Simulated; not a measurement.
## Trial structures of HfSiF: starts and ends

These are results of DFT PBE, scalar-relativistic, plane waves, PAW, not measurements. Settings: cutoff 420 eV, Γ-centred meshes spaced at most about 0.3 Å⁻¹, and about 0.25 Å⁻¹ or finer for metals (2π included), Gaussian smearing. No spin polarisation in the final relaxations.

Each guess was relaxed in cell and atoms at zero pressure, within the symmetry of its start. These are static total energies at zero pressure. Coordination counts F atoms around Hf and Si (those within 1.25 times the shortest such distance or 1.15 times the sum of covalent radii; a plus sign parts nearer from farther groups; the shortest distance is added where it is long for a bond).

| guess | made from | start group | V start (Å³/atom) | end group | V end (Å³/atom) | coordination at the end | gap on mesh (eV) | E over the lowest end (meV/atom) |
| --- | --- | --- | --- | --- | --- | --- | --- | --- |
| 1 | KCN type | Cm | 14.0 | P4/mmm | 20.1 | Hf 2, Si 8 from 3.4 Å | 0 | 282 |
| 2 | CaBeGe type | P-6m2 | 18.0 | ? | ? | ? | ? | ? |
| 3 | TmPPt type | P-6m2 | 14.2 | P-6m2 | 15.3 | Hf 6 from 2.9 Å, Si 3 from 2.6 Å | 0 | 853 |
| 4 | GdSbPd type | P6_3mc | 14.7 | P6_3mc | 16.3 | Hf 3, Si 4 from 2.5 Å | 0 | 767 |
| 5 | LuIO type | P4/nmm | 13.6 | P4/nmm | 14.3 | Hf 4, Si 4 from 3.5 Å | 0 | 0 |
| 6 | random cell | P3m1 | 15.2 | P3m1 | 21.0 | Hf 3, Si 6+6 from 4.5 Å | 0 | 706 |

Guess 2 as it starts:

```cif
data_structure
_symmetry_space_group_name_H-M 'P-6m2'
_symmetry_Int_Tables_number 187
_cell_length_a 3.8543
_cell_length_b 3.8543
_cell_length_c 4.2043
_cell_angle_alpha 90.000
_cell_angle_beta 90.000
_cell_angle_gamma 120.000
_cell_volume 54.09
loop_
_atom_site_label
_atom_site_type_symbol
_atom_site_symmetry_multiplicity
_atom_site_Wyckoff_symbol
_atom_site_fract_x
_atom_site_fract_y
_atom_site_fract_z
_atom_site_occupancy
Hf1 Hf 1 f 0.66667 0.33333 0.50000 1
Si1 Si 1 d 0.33333 0.66667 0.50000 1
F1 F 1 a 0.00000 0.00000 0.00000 1
```

Q: Predict the end of this guess and its energy over the lowest end.

A: It ends in space group P-6m2 (No. 187), with a = 4.592 Å, c = 2.895 Å, 17.6 Å³/atom and no gap. It lies 1.31 eV/atom over the lowest end, above guess 3 and so the highest of the set. The shortest distance is 2.65 Å (Hf–Si) in this end and 2.36 Å (Hf–F) in the lowest (guess 5).

```cif
data_structure
_symmetry_space_group_name_H-M 'P 1'
_symmetry_Int_Tables_number 1
_cell_length_a 4.5921
_cell_length_b 4.5921
_cell_length_c 2.8948
_cell_angle_alpha 90.000
_cell_angle_beta 90.000
_cell_angle_gamma 120.000
_cell_volume 52.86
loop_
_atom_site_label
_atom_site_type_symbol
_atom_site_fract_x
_atom_site_fract_y
_atom_site_fract_z
_atom_site_occupancy
Hf1 Hf 0.66667 0.33333 0.50000 1
Si1 Si 0.33333 0.66667 0.50000 1
F1 F 0.00000 0.00000 0.00000 1
```

Energies over the elements count from the elements' standard structures at the same level (F₂ as a molecule), with no fitted energy shifts.

Q: Is the lowest end bound against the elements?

A: Yes: its formation energy is −1.59 eV/atom. A negative formation energy is needed for stability but isn't enough: competing phases decide.

Weakly bound directions are ill-defined at this level, which has no dispersion term (P3m1), and this can change margins and order among such cells. Spin–orbit coupling, which can matter for Hf, is left out. In P4/mmm, P3m1, P-6m2 at 15.3 Å³/atom, P-6m2 at 17.6 Å³/atom an odd number of electrons in the primitive cell allows no gap without spin; a larger cell or a magnetic state could open one. A magnetic state wasn't ruled out in cells without spin, among them P4/mmm, P3m1, P-6m2 at 15.3 Å³/atom, P-6m2 at 17.6 Å³/atom. Cells relaxed within their symmetry can be saddle points. A lower structure may well exist outside this small set. Some candidate types were left out of the draw beforehand, so a known form may be missing.

Time and hardware: 6 of the runs behind this (PBE cell relaxation; inputs of 3 to 6 atoms) took 77 s to 6.1 min of wall time each (median 3.4 min), on one thread of Intel Xeon at 2.7 GHz. Launch command: `dft run input.yaml --threads 1 --pin off --max-ram 2560MiB --backend cpu --events-out ev --progress --plain --runs-dir out`. The hosts were shared, and the program was a development build.
